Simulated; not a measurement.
All numbers below come from DFT PBE, scalar-relativistic, plane waves, PAW. All cells share a 420 eV cutoff and Γ-centred k meshes spaced at most about 0.3 Å⁻¹ (about 0.25 or finer for metals, 2π included). No spin polarisation.

These are static total energies at zero pressure.

Compare these two cells of Bi₂Se₅, each relaxed at this level.

A.

```
CELL_PARAMETERS angstrom
-3.68161 3.68161 3.88389
3.68161 -3.68161 3.88389
3.68161 3.68161 -3.88389
ATOMIC_POSITIONS crystal
Bi 0.25000 0.75000 0.50000
Bi 0.75000 0.25000 0.50000
Se 0.70532 0.20936 0.91468
Se 0.29468 0.79064 0.08532
Se 0.79064 0.70532 0.49596
Se 0.20936 0.29468 0.50404
Se 0.00000 0.00000 0.00000
```

B.

```
CELL_PARAMETERS angstrom
4.08989 0.00000 0.00000
-2.04494 3.54195 0.00000
0.00000 0.00000 15.96771
ATOMIC_POSITIONS crystal
Bi 0.66667 0.33333 0.87522
Bi 0.33333 0.66667 0.12478
Se 0.33333 0.66667 0.77393
Se 0.00000 0.00000 0.43147
Se 0.00000 0.00000 0.56853
Se 0.66667 0.33333 0.22607
Se 0.00000 0.00000 0.00000
```

Question: Which form is favoured at zero pressure, and by what margin per atom?

Answer: B is lower, by 65 meV/atom. A has space group I4/m (No. 87), 30.1 Å³/atom and no gap on its mesh; B has space group P-3m1 (No. 164), 33.0 Å³/atom and no gap. Counting Se atoms around Bi (those within 1.25 times the shortest such distance or 1.15 times the sum of covalent radii, 1.27 where that leaves under three; a plus sign parts nearer from farther groups), A has Bi 4+4 and B has Bi 6. B holds Se–Se pairs (shortest 2.19 Å); in A the shortest Se–Se distance is 2.66 Å, near bonding range too. Both come from invented guesses.

No dispersion correction is applied, so the spacing and binding between layers, chains or molecules are poorly described (P-3m1), and this can change margins and order among such cells. These runs have no spin–orbit coupling, which can matter for Bi. Cells relaxed within their symmetry can be saddle points.
